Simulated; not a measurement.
Theory: DFT PBE, scalar-relativistic, plane waves, PAW. All cells share a 420 eV cutoff and Γ-centred k meshes spaced at most about 0.3 Å⁻¹ (about 0.25 or finer for metals, 2π included). No spin polarisation.

These are static total energies at zero pressure.

Two forms of ZrGe2Pd3 were relaxed alike.

A.

Space group P4mm (No. 99). a = 3.127 Å, b = 3.127 Å, c = 10.083 Å, α = 90.00°, β = 90.00°, γ = 90.00°
```csv
atom,site,symmetry,x,y,z
Zr,1b,4mm,0.5000,0.5000,0.1604
Ge,1a,4mm,0.0000,0.0000,0.9728
Ge,1b,4mm,0.5000,0.5000,0.5137
Pd,1a,4mm,0.0000,0.0000,0.6507
Pd,1a,4mm,0.0000,0.0000,0.3583
Pd,1b,4mm,0.5000,0.5000,0.8439
```

B.

Space group P4/mmm (No. 123). a = 3.172 Å, b = 3.172 Å, c = 9.977 Å, α = 90.00°, β = 90.00°, γ = 90.00°
```csv
atom,site,symmetry,x,y,z
Zr,1a,4/mmm,0.0000,0.0000,0.0000
Ge,2g,4mm,0.0000,0.0000,0.3381
Pd,1d,4/mmm,0.5000,0.5000,0.5000
Pd,2h,4mm,0.5000,0.5000,0.8071
```

Question: Which would you expect to be lower, and how large is the difference?

Answer: A is lower, by 60 meV/atom. A has space group P4mm (No. 99), 16.4 Å³/atom and no gap on its mesh; B has space group P4/mmm (No. 123), 16.7 Å³/atom and no gap. Counting Ge atoms around Pd and Zr (those within 1.25 times the shortest such distance or 1.15 times the sum of covalent radii; a plus sign parts nearer from farther groups; a slash parts the counts of unlike sites), A has Zr 4+1, Pd 4/4+1 and B has Zr 2, Pd 4/8. Both come from invented guesses. The lowest form computed isn't among them: it has space group P-3m1 (No. 164), 16.5 Å³/atom and lies 131 meV/atom below the best shown.

Cells relaxed within their symmetry can be saddle points. Some structure types and database cells were kept out of the candidates from the start, so a known form may be missing.
